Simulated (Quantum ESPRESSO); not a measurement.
# NbW (Fm-3m) in Quantum ESPRESSO: a series of runs, part 3 of 3

Quantum ESPRESSO 7.5. Earlier steps stand in the parts before.

## Step 4: Wannier functions, LDA

pw.in reads:

```
&CONTROL
  calculation = 'scf'
  prefix = 'pwscf'
  outdir = './tmp'
  pseudo_dir = './pseudo'
  tprnfor = .true.
  tstress = .true.
  disk_io = 'low'
/
&SYSTEM
  ibrav = 0
  nat = 2
  ntyp = 2
  ecutwfc = 56
  ecutrho = 448
  nbnd = 21
  occupations = 'smearing'
  smearing = 'fd'
  degauss = 0.00367493
/
&ELECTRONS
  conv_thr = 4d-10
  electron_maxstep = 120
  mixing_beta = 0.5
/
ATOMIC_SPECIES
Nb    92.9064 nb_lda_v1.uspp.F.UPF
W    183.8400 w_lda_v1.2.uspp.F.UPF
CELL_PARAMETERS bohr
   0.0000000000    5.0632187948    5.0632187948
   5.0632187948    0.0000000000    5.0632187948
   5.0632187948    5.0632187948    0.0000000000
ATOMIC_POSITIONS bohr
Nb     0.0000000000    0.0000000000    0.0000000000
W      5.0632187948    5.0632187948    5.0632187948
K_POINTS automatic
7 7 7 0 0 0
```

nscf.in is that of step 3.

pw2wan.in reads:

```
&INPUTPP
  prefix = 'pwscf'
  outdir = './tmp'
  seedname = 'w'
  write_mmn = .true.
  write_amn = .true.
  scdm_proj = .true.
  scdm_entanglement = 'erfc'
  scdm_mu = 20.09
  scdm_sigma = 1
/
```

bands.in is that of step 3.

Changes to w.win since step 3:

```diff
@@ -2,8 +2,5 @@
 num_bands = 29
-guiding_centres = true
-dis_froz_max = 19.09
-dis_num_iter = 600
-dis_mix_ratio = 0.5
-dis_conv_tol = 1.0d-9
-num_iter = 0
+auto_projections = true
+dis_num_iter = 0
+num_iter = 1200
 search_shells = 100
@@ -18,6 +15,2 @@
 exclude_bands = 1-8
-begin projections
-Nb: s;p;d
-W: s;p;d
-end projections
 begin unit_cell_cart
```

Potentials or basis: GBRV 1.5 LDA.

Run with:

```console
OMP_NUM_THREADS=1 pw.x -in pw.in > pw.out
OMP_NUM_THREADS=1 pw.x -in nscf.in > nscf.out
wannier90.x -pp w
OMP_NUM_THREADS=1 pw2wannier90.x -in pw2wan.in > pw2wan.out
wannier90.x w
OMP_NUM_THREADS=1 pw.x -in bands.in > bands.out
```

pw.out:

```text
This program is part of the open-source Quantum ESPRESSO suite
     for quantum simulation of materials; please cite
[... 9 lines left out ...]
     --------------------
     sticks:   dense  smooth     PW     G-vecs:    dense   smooth      PW
     Sum        1585     793    241                41559    14649    2445

     Using Slab Decomposition

     bravais-lattice index     =            0
     lattice parameter (alat)  =       7.1605  a.u.
     unit-cell volume          =     259.6032 (a.u.)^3
     number of atoms/cell      =            2
     number of atomic types    =            2
     number of electrons       =        27.00
     number of Kohn-Sham states=           21
     kinetic-energy cutoff     =      56.0000  Ry
     charge density cutoff     =     448.0000  Ry
     scf convergence threshold =      4.0E-10
     mixing beta               =       0.5000
     number of iterations used =            8  plain     mixing
     Exchange-correlation= SLA  PZ   NOGX NOGC
[... 292 lines left out ...]
    19.6246  21.2145  21.3454  25.0400  26.6049

          k =-0.2020-0.4041 0.6061 (  1839 PWs)   bands (ev):
[... 13 lines left out ...]
   -56.6576 -37.4376 -20.9595 -20.9411 -20.8920 -13.6399 -13.5759 -13.5673
    13.5353  14.1907  14.4191  14.8008  16.3727  17.9104  17.9572  19.0291
    20.1142  20.4365  20.8636  21.3072  26.0970

     the Fermi energy is    17.0871 ev

!    total energy              =    -277.14844620 Ry
     estimated scf accuracy    <          9.1E-11 Ry
     smearing contrib. (-TS)   =      -0.00087098 Ry
     internal energy E=F+TS    =    -277.14757522 Ry

     The total energy is F=E-TS. E is the sum of the following terms:
     one-electron contribution =     -51.33379292 Ry
     hartree contribution      =      37.87271546 Ry
     xc contribution           =     -59.25750595 Ry
     ewald contribution        =    -204.42899182 Ry

     convergence has been achieved in  11 iterations

     negative rho (up, down):  6.273E-02 0.000E+00

     Forces acting on atoms (cartesian axes, Ry/au):

     atom    1 type  1   force =     0.00000000   -0.00000000   -0.00000000
     atom    2 type  2   force =     0.00000000   -0.00000000   -0.00000000

     Total force =     0.000000     Total SCF correction =     0.000000

     Computing stress (Cartesian axis) and pressure

     negative rho (up, down):  6.273E-02 0.000E+00
          total   stress  (Ry/bohr**3)                   (kbar)     P=      -95.20
  -0.00064719  -0.00000000  -0.00000000          -95.20       -0.00       -0.00
  -0.00000000  -0.00064719  -0.00000000           -0.00      -95.20       -0.00
  -0.00000000  -0.00000000  -0.00064719           -0.00       -0.00      -95.20

=------------------------------------------------------------------------------=
   JOB DONE.
=------------------------------------------------------------------------------=
```

nscf.out:

```text
This program is part of the open-source Quantum ESPRESSO suite
     for quantum simulation of materials; please cite
         "P. Giannozzi et al., J. Phys.:Condens. Matter 21 395502 (2009);
         "P. Giannozzi et al., J. Phys.:Condens. Matter 29 465901 (2017);
         "P. Giannozzi et al., J. Chem. Phys. 152 154105 (2020);
     in publications or presentations arising from this work. More details at

[... 96 lines left out ...]

     Number of k-points >= 100: set verbosity='high' to print the bands.

     the Fermi energy is    16.9313 ev
     (compare with:    17.0871 eV, computed in scf)

=------------------------------------------------------------------------------=
   JOB DONE.
=------------------------------------------------------------------------------=
```

Run time: 5.1 min. Hardware: 1 thread of Intel Xeon Platinum 8375C at 2.90GHz (Ice Lake), shared host; peak memory 0.33 GiB.

What came out:

```yaml
Free_energy: -3770.7967 eV
Pressure: -9.5 GPa
Band_gap_on_the_k_mesh: none (metal or under the smearing width)
Total_Wannier_spread: 52.50 Å² over 18 functions
RMS_miss_of_the_Wannier_bands: 0.049 eV
```

Levels at the corners of the path, in eV from the Fermi level:
```
point  band 11  band 12  band 13  band 14  band 15  band 16
    Γ    -3.54    -3.19    -3.19    -3.19     4.82     4.82
    X    -2.62    -1.92     0.00     1.20     1.20     2.18
    W    -3.05    -2.39    -0.21     0.27     1.34     2.01
    K    -2.16    -1.79    -1.75     0.32     2.19     2.43
    Γ    -3.54    -3.19    -3.19    -3.19     4.82     4.82
    L    -0.70    -0.70    -0.39    -0.39     0.89     0.89
    U    -2.16    -1.79    -1.75     0.32     2.19     2.43
    W    -3.05    -2.39    -0.21     0.27     1.34     2.01
    L    -0.70    -0.70    -0.39    -0.39     0.89     0.89
    K    -2.16    -1.79    -1.75     0.32     2.19     2.43
    U    -2.16    -1.79    -1.75     0.32     2.19     2.43
    X    -2.62    -1.92     0.00     1.20     1.20     2.18
```

Wannier functions:
```csv
function,nearest atom,distance (Å),spread (Å²),on-site energy from the reference level (eV)
1,2 W,0.50,2.77,4.27
2,2 W,0.10,1.77,2.96
3,2 W,0.08,1.43,2.00
4,2 W,0.03,1.34,1.83
5,2 W,0.06,1.40,1.78
6,2 W,0.62,3.08,4.67
7,1 Nb,0.02,1.32,2.41
8,1 Nb,0.04,1.31,2.43
9,1 Nb,0.06,1.39,2.62
10,1 Nb,0.00,1.33,2.99
11,1 Nb,0.01,1.33,3.03
12,1 Nb,2.05,3.73,8.81
13,2 W,1.29,3.47,5.40
14,2 W,1.42,4.75,7.56
15,2 W,1.38,4.17,6.79
16,1 Nb,1.40,8.50,12.62
17,1 Nb,1.39,4.37,7.41
18,1 Nb,1.52,5.03,8.74
```

Parts of the spread (Å²): invariant 29.92, diagonal 1.572, off-diagonal 21.01, total 52.50. Against the direct bands the interpolation misses by 49 meV (root mean square) and 176 meV at most, for states up to 1 eV over the reference level.

Caveat: the k mesh is coarse; spin-orbit coupling is left out, which moves the levels of the heavy elements.

## Step 5: Overview

```csv
projections,iterations,gap on the mesh (eV),pressure (GPa)
"Nb spd, W spd",-,none,-9.5
"Nb spd, W spd",0,none,-9.5
-,-,none,-9.5
```

Alike in all rows: task Wannier functions; level LDA; potentials or basis GBRV 1.5 LDA; no spin polarisation; cell as given; k mesh 7 × 7 × 7; cutoff (eV) 762; smearing fermi-dirac 0.05 eV.

Every run on the cell as given and a fine mesh finds a metal.

Caveats: spin-orbit coupling is left out, which moves the levels of the heavy elements; the Wannier minimisation didn't converge (some runs).

Absolute energies hang on the potentials; compare differences alone.
